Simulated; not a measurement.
K2Se, one cell by several methods

```
Se K
1.0
     0.00000    3.86988    3.86988
     3.86988    0.00000    3.86988
     3.86988    3.86988    0.00000
Se K
1 2
Direct
  0.00000 0.00000 0.00000
  0.25000 0.25000 0.25000
  0.75000 0.75000 0.75000
```

Atom numbers follow the list: Se1, K2, K3.

The cell was built from the fluorite type and relaxed in the same program, and has space group Fm-3m; it needn't be a known or the stable phase.

All numbers are computed: DFT, PBE, PAW with the program's default frozen-core files, scalar-relativistic; DFT, PBE, all-electron PAW with datasets made for the crystal, scalar-relativistic; DFT, PBE, all-electron LAPW, scalar-relativistic.

For PAW: a Γ-centred 9×9×9 k mesh, Fermi–Dirac smearing of 0.03 eV, cutoff 420 eV, no spin polarisation. The crystal-made all-electron datasets (AE datasets) take a cutoff of 200 eV at this cell. LAPW targets a basis error of 1 meV/atom. The runs share mesh, smearing and spin set-up. Plane-wave (PAW) pressures include the program's estimate of the Pulay term.

Stress and pressure are positive in compression.

Levels count from the top of the valence band.

```tsv
quantity	PAW	AE datasets	LAPW
pressure (GPa)	0.04	0.04	0.04
band gap (eV)	2.099	2.099	2.098
highest filled level at K (eV)	-0.002	-0.002	-0.002
lowest empty level at K (eV)	3.619	3.619	3.618
highest filled level at X (eV)	0.000	0.000	0.000
lowest empty level at X (eV)	3.368	3.367	3.367
highest filled level at L (eV)	-0.024	-0.024	-0.024
lowest empty level at L (eV)	4.416	4.416	4.416
```

Run times: 3 timed runs behind this (inputs of 3 atoms) needed 12 to 19 s of wall time each, on one thread (processor not recorded). The program was a development build.
